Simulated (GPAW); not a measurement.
Input of a GPAW 26.7.0 run:

File run.py:

```python
from ase import Atoms
from ase.dft.bandgap import bandgap
from ase.io import write
from gpaw import GPAW, PW
from gpaw.response.df import DielectricFunction

atoms = Atoms(['Al', 'Cu'],
              cell=[[0.0, 2.2416207345, 2.2416207345],
                    [2.2416207345, 0.0, 2.2416207345],
                    [2.2416207345, 2.2416207345, 0.0]],
              scaled_positions=[[0.75, 0.75, 0.75],
                                [0.0, 0.0, 0.0]],
              pbc=True)

calc = GPAW(mode=PW(500),
            xc='PBE',
            kpts={'size': (8, 8, 8), 'gamma': True},
            occupations={'name': 'fermi-dirac', 'width': 0.05},
            nbands=17,
            convergence={'density': 1e-06},
            maxiter=150,
            txt='gpaw.txt')
atoms.calc = calc
energy = atoms.get_potential_energy()
calc.write('gs.gpw')
write('result.traj', atoms)
print(f'Energy: {energy:.6f} eV')
print('Fermi level:', round(calc.get_fermi_level(), 4), 'eV')
print(f'Gap: {bandgap(calc)[0]:.4f} eV, direct: {bandgap(calc, direct=True)[0]:.4f} eV')

dense = calc.fixed_density(kpts={'size': (26, 26, 26), 'gamma': True},
                           nbands=33, convergence={'bands': 27, 'eigenstates': 1e-7},
                           update_fermi_level=True, txt='dense.txt')
dense.write('dense.gpw', mode='all')

df = DielectricFunction('dense.gpw', frequencies={'type': 'nonlinear', 'domega0': 0.05, 'omega2': 10},
                        eta=0.1, ecut=50, nbands=27, rate='eta', txt='df.txt')
for direction in ['x']:
    df.get_dielectric_function(xc='RPA', direction=direction, filename=f'df_{direction}.csv')
```

Potentials or basis: GPAW PAW data sets (gpaw-data 1.2.1), pw.

The run is started by

```sh
$ OMP_NUM_THREADS=1 python run.py
```

Problem. What does it give for the band gap on the k mesh?

Solution. None (metal or under the smearing width).

Dielectric function (mean over the directions given):
| energy (eV) | real part | imaginary part |
| --- | --- | --- |
| 1.04 | -117.41 | 70.18 |
| 1.43 | -93.28 | 46.86 |
| 1.89 | -54.57 | 20.26 |
| 2.42 | -35.45 | 9.28 |
| 2.79 | -25.78 | 6.21 |
| 3.30 | -18.42 | 3.56 |
| 3.76 | -13.44 | 2.35 |
| 4.16 | -10.80 | 1.91 |
| 4.65 | -7.77 | 1.32 |
| 5.16 | -5.78 | 1.09 |
| 5.53 | -4.28 | 1.33 |
| 6.07 | -3.42 | 1.78 |
| 6.55 | -2.84 | 2.10 |
| 7.04 | -2.86 | 2.16 |
| 7.38 | -2.66 | 1.95 |
| 7.90 | -2.36 | 1.70 |
| 8.43 | -2.17 | 1.51 |
| 8.80 | -1.97 | 1.28 |
| 9.27 | -1.57 | 1.12 |
| 9.76 | -1.53 | 1.15 |
| 10.16 | -1.40 | 0.85 |
| 10.67 | -1.11 | 0.68 |
| 11.20 | -0.89 | 0.72 |
| 11.52 | -0.80 | 0.63 |
| 12.08 | -0.53 | 0.46 |
| 12.53 | -0.30 | 0.50 |
| 13.00 | -0.12 | 0.61 |
| 13.48 | -0.12 | 0.68 |
| 13.97 | -0.06 | 0.67 |
| 14.48 | -0.02 | 0.75 |
| 14.86 | -0.10 | 0.76 |
| 15.39 | -0.15 | 0.57 |
| 15.94 | -0.04 | 0.45 |
| 16.36 | 0.10 | 0.44 |
| 16.93 | 0.13 | 0.52 |
| 17.51 | 0.18 | 0.43 |
| 17.96 | 0.23 | 0.45 |
| 18.58 | 0.26 | 0.49 |
| 19.22 | 0.29 | 0.43 |
| 19.87 | 0.34 | 0.41 |

Caveat: the intraband term hangs on this k mesh; the long-wavelength limit can be off by several per cent where d states take part; independent-particle spectra lack excitons.

Cost: the GPAW run behind this (2 atoms in its input) needed 4.2 min (wall time) on one thread of Arm Neoverse V1. The host was shared with other jobs.
